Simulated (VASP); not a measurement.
# CsCl (strained zincblende), PBE single-point calculation: the unnamed code's output and VASP's

```xyz
2
Lattice="-0.3879 3.7130 3.7130 3.7130 -0.3879 3.7130 3.7130 3.7130 -0.3879" Properties=species:S:1:pos:R:3 pbc="T T T"
Cs   -0.0946   -0.0946   -0.0946
Cl    1.8541    1.8541    1.8541
```

The unnamed code printed

```
SCF 1 converged in 6 iterations: F = -6754.042204 eV  dr2 = 4.87e-9
  greatest PAW one-centre occupation: 0.925 electrons in one spin orbital (limit 2), on the Cs atom at site 0 (counted from 0), in its partial waves of l = 0
NSCF: frozen V_eff on 7 k-points
SCF converged after 6 iterations
Free energy (F): -6754.042204 eV
Harris-Foulkes:  -6754.042204 eV  (|F-HF|=1.18e-9)
Internal energy: -6754.042204 eV  (E = F + TS)
E sigma→0 (E₀):  -6754.042204 eV
Fermi energy:    1.485597 eV
--- Per-component energies (eV) ---
  E_band       = -110.598895
  E_kinetic    = 303.743242
  E_local      = -716.325451  (includes V_loc(G=0)·N_el)
  E_nonlocal   = 58.515227
  E_hartree    = 255.215985
  E_xc         = -282.192886
  E_vxc        = -249.382280  (∫ρ·V_xc dr)
  E_paw        = -5725.991178  (= ΣΔE_a)
  E_vpaw       = -17.581271  (= ΣTr[D̂ρ^β])
  E_aug_tail   = 0.000088  (compensation charges beyond the density's cutoff)
  E_ewald      = -647.007231
  E_smearing   = -0.000000  (= −TS)
  E_closure    = -0.000000  (closes the sum)
  Σ components = -6754.042204   (vs F -6754.042204, Δ=0.00e0)
--- Forces (eV/Å), atoms counted from 1 ---
  atom   1  Cs     0.00362021     0.00362021     0.00362021
  atom   2  Cl    -0.00366226    -0.00366226    -0.00366226
  max |Σ_I F_I| component: 4.20e-5 eV/Å
--- Stress (GPa, compression-positive) ---
       -0.138910       0.132432       0.132432
        0.132432      -0.138910       0.132432
        0.132432       0.132432      -0.138910
  P = ⅓ Tr σ = -0.1389 GPa (-1.389 kbar)
--- Band table (eV; the first three rows and the last of 32) ---
  k-point 0: bands = ["-19.9362", "-12.4824", "-6.7372", "-6.7372", "-6.7265", "-0.9208", "-0.9208", "-0.8300", "3.5903", "6.8109", "6.8109", "7.6177"]
  k-point 1: bands = ["-19.9338", "-12.4934", "-6.7462", "-6.7423", "-6.7293", "-0.9387", "-0.8884", "-0.8216", "3.9281", "6.5209", "6.7599", "7.4843"]
  k-point 2: bands = ["-19.9290", "-12.5152", "-6.7682", "-6.7524", "-6.7318", "-0.9526", "-0.8231", "-0.8068", "4.6978", "6.1935", "6.4599", "7.2307"]
  k-point 31: bands = ["-19.9206", "-12.5114", "-6.8673", "-6.7933", "-6.7933", "-0.8572", "-0.8572", "-0.8030", "5.5077", "6.3782", "6.7130", "6.7130"]
```

Datasets and cutoffs are each program's own. VASP's cell holds 16 valence electrons and the unnamed code's 16. The unnamed code's stress includes a Pulay correction; VASP's doesn't.

Problem. What does VASP give for the same cell and level of theory?

Solution. gap between bands v and c 4.27 eV; least direct gap 4.42 eV; pressure -0.1 GPa.

From OUTCAR

```
k-points           NKPTS =     32   k-points in BZ     NKDIM =     32   number of bands    NBANDS=     15

   NELECT =      16.0000    total number of electrons

   dimension x,y,z NGX =    40 NGY =   40 NGZ =   40
   dimension x,y,z NGXF=    80 NGYF=   80 NGZF=   80

  energy-cutoff  :      520.00
  volume of cell :      118.36
      direct lattice vectors                 reciprocal lattice vectors
    -0.387948762  3.712973555  3.712973555    -0.115203105  0.128644479  0.128644479
     3.712973555 -0.387948762  3.712973555     0.128644479 -0.115203105  0.128644479
     3.712973555  3.712973555 -0.387948762     0.128644479  0.128644479 -0.115203105

 k-points in reciprocal lattice and weights: KPOINTS created by Atomic Simulation Env
   0.00000000  0.00000000  0.00000000       0.005
   0.16666667  0.00000000 -0.00000000       0.028
   0.33333333  0.00000000 -0.00000000       0.028
   0.50000000  0.00000000  0.00000000       0.014
   0.16666667  0.16666667  0.00000000       0.028
   0.33333333  0.16666667  0.00000000       0.056
   0.50000000  0.16666667 -0.00000000       0.056
  -0.33333333  0.16666667 -0.00000000       0.056
   ...

 E-fermi :  -2.1331

 k-point     1 :       0.0000    0.0000    0.0000
  band No.  band energies     occupation
      1     -21.9252      2.00000
      2     -14.4552      2.00000
      3      -8.7219      2.00000
      4      -8.7219      2.00000
      5      -8.7122      2.00000
      6      -2.8952      2.00000
      7      -2.8952      2.00000
      8      -2.8034      2.00000
      9       1.6145      0.00000
     10       4.8369      0.00000
     11       4.8369      0.00000
     12       5.6561      0.00000
     13       5.8401      0.00000
     14       5.8401      0.00000
     15       7.4447      0.00000

 k-point     2 :       0.1667    0.0000   -0.0000
  band No.  band energies     occupation
      1     -21.9228      2.00000
      2     -14.4662      2.00000
      3      -8.7315      2.00000
      4      -8.7270      2.00000
      5      -8.7143      2.00000
      6      -2.9128      2.00000
      7      -2.8625      2.00000
      8      -2.7950      2.00000
      9       1.9529      0.00000
     10       4.5502      0.00000
     11       4.7879      0.00000
     12       5.5209      0.00000
     13       5.8889      0.00000
     14       5.8969      0.00000
     15       6.9134      0.00000

 k-point     3 :       0.3333    0.0000   -0.0000
  band No.  band energies     occupation
      1     -21.9179      2.00000
      2     -14.4882      2.00000
      3      -8.7537      2.00000
      4      -8.7370      2.00000
      5      -8.7165      2.00000
      6      -2.9260      2.00000
      7      -2.7966      2.00000
      8      -2.7805      2.00000
      9       2.7245      0.00000
     10       4.2224      0.00000
     11       4.4901      0.00000
     12       5.2651      0.00000
     13       5.7447      0.00000
     14       6.0330      0.00000
     15       6.7417      0.00000

 k-point     4 :       0.5000    0.0000    0.0000
  band No.  band energies     occupation
      1     -21.9155      2.00000
      2     -14.4992      2.00000
      3      -8.7648      2.00000
      4      -8.7420      2.00000
      5      -8.7179      2.00000
      6      -2.9204      2.00000
      7      -2.7768      2.00000
      8      -2.7635      2.00000
      9       3.2802      0.00000
     10       3.9964      0.00000
     11       4.1168      0.00000
     12       5.4773      0.00000
     13       5.6248      0.00000
     14       6.1717      0.00000
     15       6.7359      0.00000

 k-point     5 :       0.1667    0.1667    0.0000
  band No.  band energies     occupation
      1     -21.9215      2.00000
      2     -14.4687      2.00000
      3      -8.7475      2.00000
      4      -8.7388      2.00000
      5      -8.7067      2.00000
      6      -2.9347      2.00000
      7      -2.8431      2.00000
      8      -2.7880      2.00000
      9       2.1079      0.00000
     10       4.2477      0.00000
     11       5.0795      0.00000
     12       5.5283      0.00000
     13       5.7976      0.00000
     14       5.8997      0.00000
     15       7.4833      0.00000

 k-point     6 :       0.3333    0.1667    0.0000
  band No.  band energies     occupation
      1     -21.9172      2.00000
      2     -14.4864      2.00000
      3      -8.7798      2.00000
      4      -8.7541      2.00000
      5      -8.6946      2.00000
      6      -2.9610      2.00000
      7      -2.7917      2.00000
      8      -2.7568      2.00000
      9       2.7548      0.00000
     10       3.9097      0.00000
     11       4.8489      0.00000
     12       5.4057      0.00000
     13       5.9242      0.00000
     14       6.0840      0.00000
     15       6.9813      0.00000

 ...

  Total       -0.0992164     -0.0992164     -0.0992164      0.0971290      0.0971290      0.0971290
  in kB       -1.3430176     -1.3430176     -1.3430176      1.3147627      1.3147627      1.3147627
  external PRESSURE =      -1.3430176 kB  Pullay stress =       0.0000000 kB

 POSITION                                       TOTAL-FORCE (eV/Angst)
 -----------------------------------------------------------------------------------
      6.94340      6.94340      6.94340         0.002516      0.002516      0.002516
      1.85409      1.85409      1.85409        -0.002516     -0.002516     -0.002516
 -----------------------------------------------------------------------------------
    total drift:                                0.000295      0.000295      0.000295

  FREE ENERGIE OF THE ION-ELECTRON SYSTEM (eV)
  ---------------------------------------------------
  free  energy   TOTEN  =        -6.4503130030 eV

  energy  without entropy=       -6.4503130030  energy(sigma->0) =       -6.45031300
```

Timing: the PBE single point behind this (2 atoms in its input) took 52 s on one MPI rank of Intel Xeon Platinum 8488C. Command: `mpirun -np 1 vasp_std`. The host was shared with other jobs, which can slow a run.
